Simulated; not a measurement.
A trial structure of ScRhC6N6 was built thus: cyanide-bridged rock-salt net of two metals, 0 guest cations a cell (Fm-3m, No. 225). The dimensions are guesses.

```cif
data_structure
_symmetry_space_group_name_H-M 'Fm-3m'
_symmetry_Int_Tables_number 225
_cell_length_a 10.3990
_cell_length_b 10.3990
_cell_length_c 10.3990
_cell_angle_alpha 90.000
_cell_angle_beta 90.000
_cell_angle_gamma 90.000
_cell_volume 1124.54
loop_
_atom_site_label
_atom_site_type_symbol
_atom_site_symmetry_multiplicity
_atom_site_Wyckoff_symbol
_atom_site_fract_x
_atom_site_fract_y
_atom_site_fract_z
_atom_site_occupancy
Sc1 Sc 4 a 0.00000 0.00000 0.00000 1
Rh1 Rh 4 b 0.50000 0.00000 0.00000 1
C1 C 24 e 0.19444 0.00000 0.00000 1
N1 N 24 e 0.30695 0.00000 0.00000 1
```

These are results of DFT PBE, scalar-relativistic, plane waves, PAW, not measurements. Cutoff 420 eV, Gaussian smearing, Γ-centred meshes. Cell and atoms relax first on a coarse mesh and then on a converged one. In between, the cell is made exact in the group found at 0.06 Å. The steps can't lower the symmetry of their start. Collinear spin, starting moments Rh 1.0 μB; they died out on the coarse mesh, so the last step has no spin.

A guess keeps its type if space group and coordination stay and the shape of the cell changes little (axis ratios within about 15 %, angles within 6°); the volume may change.

Question: Does this structure survive the relaxation?

Answer: It keeps its type. The symmetry stays Fm-3m (No. 225). The volume per atom grows by 16.5 %, from 20.1 to 23.4 Å³. The shortest distance goes from 1.17 Å (C–N) to 1.16 Å (C–N). Counting neighbours within 15 % of an atom's shortest distance, the start has C 1, N 1, Rh 6, Sc 6 and the end C 1, N 1, Rh 6, Sc 6.

Energies over the elements count from the elements' standard structures at the same level (N₂ as a molecule), with no fitted energy shifts.

Question: At what energy does it end?

Answer: +0.231 eV/atom. It can't be a ground state, since the elements alone are lower.

The last run used a 4×4×4 mesh for its 14-atom cell and Gaussian smearing of 0.02 eV. The reference form of C is held partly by dispersion forces, which this level lacks. A structure relaxed within its symmetry needn't be a true minimum.

Wall-clock times with 14 atoms in the input, where recorded: PBE single point, 9.7 s; PBE cell relaxation (2 runs), 10 to 46 s each. They ran on one thread of AMD EPYC 9R45 (Zen 5). Launch command: `dft run input.yaml --threads 1 --pin off --max-ram 2560MiB --backend cpu --events-out ev --progress --plain --runs-dir out`. This isn't a like-for-like benchmark. The hosts were shared with other jobs. The program was a development build.
